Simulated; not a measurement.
## Structure search for Ba₃Mo

All numbers below come from DFT PBE, scalar-relativistic, plane waves, PAW. All cells share a 420 eV cutoff and Γ-centred k meshes spaced at most about 0.3 Å⁻¹ (about 0.25 or finer for metals, 2π included). No spin polarisation.

The zero of energy is the elements' standard structures at the same level; no fitted shifts are applied.

Temperature and zero-point effects are left out. Only the structures computed here compete, so a lower one can exist.

Invented guesses were relaxed alike, and ends that match in structure were merged. ΔE counts from the first row. Coordination counts all near atoms (those within 1.25 times the shortest distance at each site; a plus sign parts nearer from farther groups). The ends were matched against large subsets of the Crystallography Open Database and the Materials Project, so a missing match doesn't prove that a structure is unreported.

```tsv
#	reached from	type and space group	atoms	Å³/atom	coordination	ΔE (meV/atom)	gap on mesh (eV)	in databases
1	VW3 type (Fm-3m)	BiF3 (D0_3), Fm-3m (No. 225)	4	36.6	Ba 8+6, Mo 8+6	0	0.00	no match
2	Cu3Au (L1_2) type (Pm-3m)	Cu3Au (L1_2), Pm-3m (No. 221)	4	37.8	Ba 12, Mo 12	17	0.00	no match
3	A15 type (Pm-3n)	A15, Pm-3n (No. 223)	8	38.0	Ba 2+12, Mo 12	79	0.00	no match
4	random cell	P6/mmm (No. 191)	4	35.4	Ba 8, Mo 8	226	0.00	no match
```

The lowest: Space group Fm-3m (No. 225), cubic, a = 8.367 Å. Ba on a site of symmetry -43m is surrounded by 4 Ba at 3.62 Å, 4 Mo at 3.62 Å and 6 Ba at 4.18 Å; Ba on a site of symmetry m-3m is surrounded by 8 Ba at 3.62 Å and 6 Mo at 4.18 Å; Mo is surrounded by 8 Ba at 3.62 Å and 6 Ba at 4.18 Å. Its energy over the elements is +1.05 eV/atom. A positive value: parting into the elements would lower its energy. An observed structure of this formula, if there is one, may be missing.

Space group Fm-3m (No. 225). a = 8.367 Å, b = 8.367 Å, c = 8.367 Å, α = 90.00°, β = 90.00°, γ = 90.00°
| atom | site | symmetry | x | y | z |
| --- | --- | --- | --- | --- | --- |
| Ba | 8c | -43m | 0.2500 | 0.7500 | 0.7500 |
| Ba | 4b | m-3m | 0.5000 | 0.0000 | 0.0000 |
| Mo | 4a | m-3m | 0.0000 | 0.0000 | 0.0000 |

The second: Space group Pm-3m (No. 221), cubic, a = 5.326 Å. Ba has 4 Mo at 3.77 Å and 8 Ba at 3.77 Å; around Mo lie 12 Ba at 3.77 Å. Counting all near atoms, the first has Ba 8+6, Mo 8+6 and the second has Ba 12, Mo 12. Cells relaxed within their symmetry can be saddle points.

```
Ba Mo
1.0
     5.32628    0.00000    0.00000
     0.00000    5.32628    0.00000
     0.00000    0.00000    5.32628
Ba Mo
3 1
Direct
  0.00000 0.50000 0.50000
  0.50000 0.00000 0.50000
  0.50000 0.50000 0.00000
  0.00000 0.00000 0.00000
```

Some structure types and database cells were kept out of the candidates from the start, so a known form may be missing.
